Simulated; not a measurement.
Two states of RbVF3

```
Rb F V
1.0
     4.05188    0.00115   -0.05385
     0.00115    4.17721   -0.03108
    -0.05385   -0.03108    4.09543
Rb F V
1 3 1
Direct
  0.00994 0.99668 0.97026
  0.53325 0.48135 0.03331
  0.01548 0.50423 0.56486
  0.50138 0.01872 0.51978
  0.48441 0.47304 0.49988
```

Single point with r2SCAN. Cutoff 500 eV, PAW datasets, 5×4×5 Γ-centred k mesh, cold filling (width 0.2093 eV).

State A: V5 up (collinear spin). State B: no moments (no spin polarisation).

Problem. Which state is lower, and how do they differ?

Solution. State A is lower by 495.6 meV an atom at zero smearing; in free energy at this smearing B lies +493.3 meV an atom from A.

| state | free energy (meV/atom) | largest moment in a small sphere (μB) | net moment (μB/cell) | gap on mesh (eV) | pressure (GPa) | largest force (eV/Å) |
| --- | --- | --- | --- | --- | --- | --- |
| A | 0.0 | 2.09 | 3.00 | 1.90 | 8.9 | 3.18 |
| B | 493.3 | 0.00 | 0.00 | metal | 4.7 | 3.45 |

Origin: a strained cell with displaced atoms, so it need not be a known compound. Caveats: an odd or shifted mesh can miss the band edges, so this level's true gap may be smaller; atoms or cell far from equilibrium; wide smearing; odd electron count without spin polarisation, so a magnetic state may lie lower; correlation that this level lacks may open a gap in such a compound; the k mesh is coarse if the cell is a metal.

Of two timed runs behind this (inputs of 5 atoms), the shorter took 43 s of wall time and the longer 60 s, on one thread (processor not recorded). The program was a development build.
